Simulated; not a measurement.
Level of theory: DFT PBE, scalar-relativistic, plane waves, PAW. Settings: cutoff 420 eV, Γ-centred meshes spaced at most about 0.3 Å⁻¹, and about 0.25 Å⁻¹ or finer for metals (2π included), Gaussian smearing. No spin polarisation.

Temperature and zero-point effects are left out.

Two forms of HfGe3W2 were relaxed alike.

A.

Space group Cmmm (No. 65). a = 5.100 Å, b = 15.321 Å, c = 2.788 Å, α = 90.00°, β = 90.00°, γ = 90.00°
| atom | site | symmetry | x | y | z |
| --- | --- | --- | --- | --- | --- |
| Hf | 2d | mmm | 0.0000 | 0.0000 | 0.5000 |
| Ge | 4i | m2m | 0.5000 | 0.3347 | 0.0000 |
| Ge | 2b | mmm | 0.5000 | 0.0000 | 0.0000 |
| W | 4i | m2m | 0.0000 | 0.3351 | 0.0000 |

B.

Space group P6/mmm (No. 191). a = 5.342 Å, b = 5.342 Å, c = 4.247 Å, α = 90.00°, β = 90.00°, γ = 120.00°
```tsv
atom	site	symmetry	x	y	z
Hf	1a	6/mmm	0.0000	0.0000	0.0000
Ge	3g	mmm	0.5000	0.0000	0.5000
W	2c	-6m2	0.3333	0.6667	0.0000
```

Question: Which would you expect to be lower, and how large is the difference?

Answer: B is lower, by 229 meV/atom. A has space group Cmmm (No. 65), 18.2 Å³/atom and no gap on its mesh; B has space group P6/mmm (No. 191), 17.5 Å³/atom and no gap. Counting Ge atoms around Hf and W (those within 1.25 times the shortest such distance or 1.15 times the sum of covalent radii, 1.27 where that leaves under three), A has Hf 8, W 4 and B has Hf 12, W 6. The denser one is the lower, and pressure would at first widen the difference. Even the lower one lies +0.28 eV/atom against the reference forms of the elements (uncorrected), so neither is stable at this level. In A, around Hf lie 2 Hf at 2.79 Å and 8 Ge at 2.89–2.91 Å; around Ge on a site of symmetry m2m lie 3 W at 2.55–2.60 Å, 2 Ge at 2.79 Å and 2 Hf at 2.89 Å; W has 4 Ge at 2.53–2.60 Å and 2 W at 2.79 Å; 1 more site not described. In B, Hf is surrounded by 6 W at 3.08 Å and 12 Ge at 3.41 Å; around Ge lie 4 W at 2.62 Å, 4 Ge at 2.67 Å and 4 Hf at 3.41 Å; W has 6 Ge at 2.62 Å, 3 W at 3.08 Å and 3 Hf at 3.08 Å. Both come from invented guesses. The lowest form computed isn't among them: it has space group Cmmm (No. 65), 17.6 Å³/atom and lies 39 meV/atom below the best shown.

Spin–orbit coupling, which can matter for Hf and W, is left out. Cells relaxed within their symmetry can be saddle points. Some structure types and database cells were kept out of the candidates from the start, so a known form may be missing.
